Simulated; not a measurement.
Gradients and hyperfine constants around a point defect in SiC with Fe replacing Si

Defect: Fe replacing Si, cell charge -1, 48 atoms; a supercell of SiC (wurtzite type, P6_3mc) built from a structure deposited in the COD, with the ions relaxed around the defect (PBE).

```
Fe Si C
1.0
     6.15200    0.00000    0.00000
    -4.61400    7.99168    0.00000
     0.00000    0.00000   10.09600
Fe Si C
1 23 24
Direct
  0.16707 0.22339 0.00441
  0.16664 0.22220 0.50148
  0.16708 0.55441 0.00167
  0.16638 0.55570 0.50243
  0.16866 0.89086 0.00176
  0.16690 0.88868 0.50256
  0.66620 0.22175 0.00192
  0.66658 0.22207 0.50271
  0.66602 0.55595 0.00139
  0.66752 0.55598 0.50237
  0.66580 0.88900 0.00140
  0.66586 0.88831 0.50261
  0.33284 0.11146 0.25286
  0.33391 0.11098 0.75272
  0.33284 0.44358 0.25261
  0.33415 0.44540 0.75271
  0.33305 0.77751 0.25157
  0.33257 0.77726 0.75362
  0.83422 0.11127 0.25271
  0.83220 0.11060 0.75273
  0.83296 0.44394 0.25137
  0.83334 0.44426 0.75276
  0.83359 0.77802 0.25147
  0.83357 0.77761 0.75301
  0.16658 0.22208 0.20156
  0.16662 0.22231 0.68943
  0.16661 0.55524 0.19018
  0.16570 0.55569 0.68946
  0.16711 0.88910 0.19023
  0.16615 0.88821 0.68966
  0.66630 0.22173 0.19041
  0.66742 0.22312 0.68924
  0.66683 0.55577 0.18999
  0.66812 0.55579 0.68946
  0.66620 0.88869 0.19002
  0.66573 0.88760 0.68982
  0.33429 0.11025 0.44137
  0.34011 0.10648 0.93656
  0.33481 0.44623 0.44132
  0.34339 0.45698 0.93593
  0.33292 0.77749 0.43974
  0.32985 0.77582 0.94104
  0.83090 0.11000 0.44135
  0.81811 0.10510 0.93658
  0.83319 0.44428 0.43942
  0.83329 0.44451 0.94024
  0.83377 0.77810 0.43966
  0.83607 0.77925 0.94043
```

Atom numbers follow the list; atoms alike are taken as one site, whose name carries the number of the first.

The defect sits at fractional position (0.1671, 0.2234, 0.0044).

Level of theory: DFT, r2SCAN, plane waves and PAW, scalar-relativistic, collinear spin, 500 eV cutoff, Γ-centred 4×3×2 k-points, Fermi–Dirac smearing 0.01 eV, cell charge -1. Start moments as typed (μB): 5 on each Fe, none on the rest. The program fits them to the shells of the files, so those used differ somewhat.

V_zz is the principal component of the electric field gradient with the largest magnitude, and η = (V_xx − V_yy)/V_zz.

A_iso = (2μ₀/3) g_e μB g_N μN ρ_s(0)/(2S h), the Fermi-contact part, from the all-electron spin density at the nucleus; none is given for heavy atoms that carry spin.

The last gradient column comes from a run on the pure host: its own cell of 4 atoms at the same lattice, r2SCAN, 12×12×7 k-points, ions relaxed with PBE. Small differences can come from the two k-meshes.

Task: What gradients do the nuclei at and around the defect feel?

Result: The cell carries 5 unpaired electrons (S = 5/2).

```
site  atoms alike  distance (Å)  to the next image (Å)  V_zz (10²¹ V/m²)     η  V_zz (η) in the pure host  m (μB)  A_iso (MHz)
  Fe            1          0.00                   6.15              0.53  0.09             Si 0.37 (0.00)    3.32  -5.3 (57Fe)
 C38            1          1.98                   4.69             -0.86  0.48                0.20 (0.00)    0.11    9.0 (13C)
 C44            1          1.98                   4.70             -0.88  0.36                0.20 (0.00)    0.10    8.2 (13C)
 C25            1          1.99                   6.46             -0.74  0.06                0.20 (0.00)    0.07    5.5 (13C)
 C40            1          1.99                   6.35             -0.80  0.40                0.20 (0.00)    0.08    5.3 (13C)
 Si3            1          3.05                   5.33              1.07  0.94                0.37 (0.00)    0.01  -6.0 (29Si)
Si15            1          3.06                   6.87             -1.29  0.50                0.37 (0.00)    0.01  -4.0 (29Si)
 Si9            1          3.07                   5.33             -1.21  0.60                0.37 (0.00)    0.01  -4.9 (29Si)
Si19            1          3.07                   5.33             -1.25  0.55                0.37 (0.00)    0.01  -3.9 (29Si)
Si16            1          3.10                   6.89             -1.03  0.04                0.37 (0.00)    0.01  -5.0 (29Si)
Si20            1          3.10                   5.34             -1.00  0.16                0.37 (0.00)    0.01  -5.3 (29Si)
Si12            1          5.90                   5.93             -0.23  0.25                0.37 (0.00)    0.00  -0.5 (29Si)
 C41            1          6.43                   6.44              0.18  0.28                0.20 (0.00)    0.00    0.1 (13C)
```

The nearest sites are listed, then the nearest (where missing) and the farthest of each element, and those where the tensor moves most or the moment is largest: 13 of 48 sites, with |V_zz| up to 1.24 on the others.

Against the pure host, among the host's own atoms, the gradient tensor moves most on Si16 at 3.10 Å, by 1.35 along its most changed direction (V_zz from 0.37 to -1.03); on C41, the farthest listed (6.43 Å), it moves by 0.03. On C38, C44, C40, Si15, Si9, Si19 and Si12 the largest value lies along another axis than in the host, so the two V_zz can't be compared directly. On C25, Si16 and Si20 the defect's part outweighs the host's, and V_zz turns sign along the same axis.

The impurity has 4 C at 1.98–1.99 Å; also 1 C at 3.18 Å. Its isomer shift, from the density at the nucleus and a line fitted to measured compounds (rms miss 0.08 mm/s), is -0.19 mm/s against α-Fe, with ΔE_Q = 0.09 mm/s.

The defect repeats with the cell of 48 atoms, so it feels its images. Si12 and C41 lie about as near to a second image as to the first, so V_zz and η there (zeros too) aren't those beside a lone defect. The shape of the repeated cell lowers the symmetry of the defect's site from 3m to 1, so η and the spread among like neighbours partly reflect the cell. A uniform background compensates the cell's charge. The program didn't check the stability of this electronic state in full, so a lower one may lie near. With a gap of 0.7 eV on this mesh, small gradients can still move by 0.1 × 10²¹ V/m² or more as the k-mesh gets denser. Where η is near 1 the sign of V_zz means little. At these positions the forces reach 0.5 eV/Å with r2SCAN. Semilocal functionals spread defect spins too far and underestimate core polarisation. Measured constants also hold orbital terms, which on transition-metal ions can be as large as the contact part and opposite in sign. On Fe A_iso is a small difference of large parts, and can be wrong severalfold and even in sign.

Of two timed runs behind this (inputs of 4 to 48 atoms), the shorter took 21 s of wall time and the longer 5.7 min, on 1 to 4 threads of Arm Neoverse N1 or Arm Neoverse V2. Launch command of the longer: `dft run input.yaml --threads 4 --pin off --max-ram 8192MiB --backend cpu --events-out ev --progress --plain --runs-dir out`. The machines were shared, and the program was a development build.
